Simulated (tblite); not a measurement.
## ZrSe$_{2}$: one setting at a time in tblite

Simulated with tblite 0.8.0. This is a test of settings. The cell was built from a prototype and was relaxed with r2SCAN+rVV10 in plane waves (unnamed code). Not every such cell is a known phase. All runs are without spin polarisation.

The symmetry is P-3m1 (No. 164, trigonal); a = 3.788 Å, c = 6.180 Å in the conventional setting, 25.60 Å³ an atom. Zr is surrounded by 6 Se at 2.69 Å; Se is surrounded by 3 Zr at 2.69 Å.

The base run uses GFN1-xTB on a cluster of 54 atoms.

```python
import json
from ase import Atoms
from ase.build import make_supercell
from ase.units import Bohr, GPa, Hartree
from tblite.interface import Calculator

atoms = Atoms(['Zr', 'Se', 'Se'],
              cell=[[3.78811234, 0.0, 0.0], [-1.89405617, 3.28060152, 0.0], [0.0, 0.0, 6.18006282]],
              scaled_positions=[[0.0, 0.0, 0.0], [0.333333333, 0.666666667, 0.253809813], [0.666666667, 0.333333333, 0.746190187]],
              pbc=True)
cluster = make_supercell(atoms, [[3, 0, 0], [0, 3, 0], [0, 0, 2]])
calc = Calculator('GFN1-xTB', cluster.numbers, cluster.positions / Bohr, lattice=cluster.cell[:] / Bohr, periodic=cluster.pbc)
calc.set('temperature', 0.02 / Hartree)
calc.set('max-iter', 150)
res = calc.singlepoint()
levels = res.get('orbital-energies') * Hartree
nv = round(res.get('orbital-occupations').sum() / 2)
cells = len(cluster) // len(atoms)
out = {'energy_per_cell': res.get('energy') * Hartree / cells, 'homo': levels[nv - 1], 'lumo': levels[nv],
       'stress': (-res.get('virial') * Hartree / cluster.get_volume() / GPa).tolist(), 'charges': res.get('charges')[:len(atoms)].tolist(), 'electrons': 2 * nv / cells}
json.dump(out, open('results.json', 'w'))
for key, value in out.items():
    print(key, value)
```

Command: `python run.py`. It took 3.3 s on 1 thread of Arm Neoverse V2, with other jobs on the host, peak memory 0.12 GiB.

It converged with a gap of 0.42 eV and a pressure of -1.48 GPa (positive in compression). xTB was fitted to molecules, so gaps, charges and pressures of solids can be far off.

Each further run moved one setting: accuracy (scale of the thresholds); mixer-damping (damping of the charge mixer); cluster (size of the cluster in conventional cells). Changes are from the base run, which isn't itself converged in every setting; energies of another Hamiltonian, functional, basis or charge aren't compared, and those at a high electronic temperature are mostly its entropy term.

```tsv
setting	how it ended	gap change (eV)	energy change (meV/atom)	pressure change (GPa)	time (s)
accuracy = 0.01	converged	0.00	0.0	0.00	3.4
accuracy = 10.0	converged	0.00	0.0	0.00	2.4
mixer-damping = 0.1	converged	0.00	0.0	0.00	3.3
cluster = 1x1x1 (poor on purpose)	converged	-0.30	3237.7	21.74	0.79
cluster = 4x4x3	converged	-0.02	-15.7	-0.33	19
```

accuracy = 0.01 changes nothing that matters here. accuracy = 10.0 changes nothing that matters here. mixer-damping = 0.1 changes nothing that matters here.

Spin-orbit coupling is left out.
